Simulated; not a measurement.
Level of theory: DFT PBE, scalar-relativistic, plane waves, PAW. All cells share a 420 eV cutoff and Γ-centred k meshes spaced at most about 0.3 Å⁻¹ (about 0.25 or finer for metals, 2π included). Collinear spin in cells that started with moments and kept them past the coarse steps, no spin elsewhere.

Temperature and zero-point effects are left out.

Compare these two cells of GdSc2F3, each relaxed at this level.

1. (site moments Gd 6.5; Sc -0.1 (×2) μB) Space group P6/mmm (No. 191), hexagonal, a = 6.181 Å, c = 4.193 Å. Gd is surrounded by 2 F at 2.10 Å; around Sc lie 2 F at 2.10 Å; around F on a site of symmetry -6m2 lie 2 Sc at 2.10 Å; F on a site of symmetry 6/mmm is surrounded by 2 Gd at 2.10 Å.

2. (site moments Gd 7.7; Sc 0.2 (×2) μB) Space group P-3m1 (No. 164), trigonal, a = 5.512 Å, c = 5.441 Å. Gd has 6 Sc at 3.50 Å and 12 F at 3.87 Å; Sc has 3 F at 2.03 Å and 3 Gd at 3.50 Å; around F lie 2 Sc at 2.03 Å, 4 F at 2.76 Å and 4 Gd at 3.87 Å.

Problem. Which form is favoured at zero pressure, and by what margin per atom?

Solution. Cell 1 is lower, by 29 meV/atom. Cell 1 has space group P6/mmm (No. 191), 23.1 Å³/atom and no gap on its mesh; cell 2 has space group P-3m1 (No. 164), 23.9 Å³/atom and no gap. Counting F atoms around Gd and Sc (those within 1.25 times the shortest such distance or 1.15 times the sum of covalent radii; the shortest distance is added where it is long for a bond), cell 1 has Gd 2, Sc 2 and cell 2 has Gd 12 from 3.9 Å, Sc 3. The denser one is the lower, and pressure would at first widen the difference. Both come from invented guesses. A third cell relaxed alike, in P6/mmm, lies 268 meV/atom below the lower of the two.

In such compounds of Gd a zero gap at this level may well be an artefact, since no Hubbard U is applied. The magnetic state reached may not be the lowest. Cells relaxed within their symmetry can be saddle points. Some candidate types were left out of the draw beforehand, so a known form may be missing.

Cost: 3 of the runs behind this (PBE cell relaxation; inputs of 6 atoms) needed 2.9 to 7.4 min of wall time each, on one thread of Intel Xeon Platinum 8259CL (Skylake/Cascade Lake). Launch command: `dft run input.yaml --threads 1 --pin off --max-ram 2560MiB --backend cpu --events-out ev --progress --plain --runs-dir out`. The hosts were shared, so the times are rough. The program was a development build.
